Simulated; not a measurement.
**La₃Si₂S₈I: 139La NMR of the central transition**

Cell: a diffraction structure from the COD, ions relaxed with PBE at fixed cell.

Space group C2/c (No. 15); a = 16.1100, b = 7.9175, c = 10.9310 Å, β = 97.94°.

| site | Wyckoff | site symmetry | x | y | z |
| --- | --- | --- | --- | --- | --- |
| La1 | 8f | 1 | 0.1978 | 0.1208 | 0.1803 |
| La5 | 4e | 2 | 0.5000 | 0.0938 | 0.2500 |
| Si | 8f | 1 | 0.6599 | 0.9630 | 0.5303 |
| S11 | 8f | 1 | 0.6449 | 0.7561 | 0.6481 |
| S15 | 8f | 1 | 0.7815 | 0.0690 | 0.5856 |
| S19 | 8f | 1 | 0.5684 | 0.1528 | 0.5439 |
| S23 | 8f | 1 | 0.6500 | 0.8985 | 0.3404 |
| I | 4e | 2 | 0.5000 | 0.4864 | 0.7500 |

One atom of each set is listed; the run and its k-mesh use a cell of 28 atoms with edges of 8.98, 8.98, 10.93 Å.

All values are calculated (DFT, r2SCAN, plane waves and PAW, scalar-relativistic, 500 eV cutoff, Γ-centred 4×4×3 k-points, Fermi–Dirac smearing 0.02 eV), not measured.

139La has I = 7/2 and Q = 206.0 mb (Pyykkö 2018); at 35.2 T its Larmor frequency is ν₀ = 213.4 MHz (from the bare nuclear moment; shielding lowers the observed one by a per cent or two). Only the quadrupole interaction is simulated: positions count from each site's isotropic chemical shift, and shift anisotropy, dipolar and J coupling are left out.

Q: Simulate the second-order pattern (static powder, Gaussian broadening 4 kHz) of site La1 (8 S at 2.95–3.11 Å, 1 I at 3.48 Å).

A: The calculation gives C_Q = -33.9 MHz and η = 0.92, so ν_Q = 2.42 MHz and the centre of gravity lies at -82.5 ppm (-17.6 kHz).

| offset (kHz) | height |
| --- | --- |
| -96.0 | 0 |
| -91.3 | 2 |
| -86.5 | 19 |
| -81.7 | 26 |
| -76.9 | 27 |
| -72.1 | 28 |
| -67.4 | 29 |
| -62.6 | 30 |
| -57.8 | 32 |
| -53.0 | 33 |
| -48.2 | 35 |
| -43.5 | 37 |
| -38.7 | 39 |
| -33.9 | 41 |
| -29.1 | 44 |
| -24.4 | 48 |
| -19.6 | 53 |
| -14.8 | 60 |
| -10.0 | 70 |
| -5.2 | 92 |
| -0.5 | 98 |
| 4.3 | 100 |
| 9.1 | 71 |
| 13.9 | 40 |
| 18.7 | 30 |
| 23.4 | 28 |
| 28.2 | 26 |
| 33.0 | 25 |
| 37.8 | 23 |
| 42.6 | 16 |
| 47.3 | 1 |
| 52.1 | 0 |

The largest force is 0.3 eV/Å, so the atoms aren't at the calculated equilibrium and relaxing them would move these values. Without spin–orbit coupling the gradients at and beside I can be off by some per cent, at some sites by more.

Time and hardware: the run behind this (28 atoms in its input) took 5.4 min of wall time on one thread of Intel Xeon Platinum 8488C (Sapphire Rapids), with a peak memory of 2.8 GiB. The command was `dft run input.yaml --threads 1 --pin off --max-ram 3072MiB --backend cpu --events-out ev --progress --plain --runs-dir out`. The host was shared with other jobs. The program was a development build.
